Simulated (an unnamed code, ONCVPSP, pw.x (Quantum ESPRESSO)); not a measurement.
# Equation-of-state test of one ONCV potential (carbon)

C, optimised norm-conserving Vanderbilt (ONCV), made with ONCVPSP 4.0.1.1 (patched build) (PBEsol, scalar-relativistic). Core [He], reference 2s2 2p2. Waves: 2s: rc 0.85 bohr, ncon 3, nbas 7, qcut 7.8 1/bohr, 1 projector; 2p: rc 2.45 bohr, ncon 3, nbas 6, qcut 5 1/bohr, 2 projectors, debl 3.8 Ha. Local part: polynomial inside 0.80 bohr (lpopt 5, dvloc0 0 Ha). Core correction: Teter function, fcfact 4.25, rcfact 1.3.

Crystal test: fcc C in pw.x 7.5, no spin, 18³ k-points, Fermi–Dirac smearing 0.01 Ry, cutoffs 90/360 Ry. The reference is all-electron LAPW (unnamed code) with the same functional, mesh and smearing; V0 and B0 come from Birch–Murnaghan fits to the pressures at five volumes. Errors are pseudo minus all-electron; Δ is the rms difference of the E(V) curves that follow from these fits, minima aligned, over ±6 % about the mean V0. Mesh and smearing are coarse, so the numbers serve the comparison and aren't converged zero-temperature values; the lattice is a test structure that the element need not adopt.

| V (Å³/atom) | P all-electron (GPa) | P pseudo (GPa) |
| --- | --- | --- |
| 6.796 | 5.38 | 6.16 |
| 6.975 | 0.61 | 1.64 |
| 7.154 | -3.62 | -2.42 |
| 7.333 | -7.38 | -6.04 |
| 7.512 | -10.73 | -9.29 |

All-electron: a0 = 3.037 Å (V0 = 7.00 Å³/atom), B0 = 172.8 GPa.

Pseudopotential: mean pressure error (GPa): +1.16; a0 (Å): 3.043; a0 error (%): +0.22; B0 error (%): -6.6; Δ (meV/atom): 1.6. The largest radius (2.45 bohr) exceeds half the bond length (2.04 bohr), so the spheres overlap, which is one possible source of error among others.

Task: At the middle volume, how do free energy and pressure move when the wave cutoff is lowered (ecutrho kept at four times it)?

Result:

```tsv
cutoff (Ry)	shift of F (meV/atom)	shift of P (GPa)
40	+46.1	-5.27
54	+2.2	-0.36
72	+0.7	-0.02
```

The run at the middle volume (195 k-points, 6 iterations) took about 18 s on one core of a shared host (Neoverse-N1, 64 threads, 124 GiB, load 59).
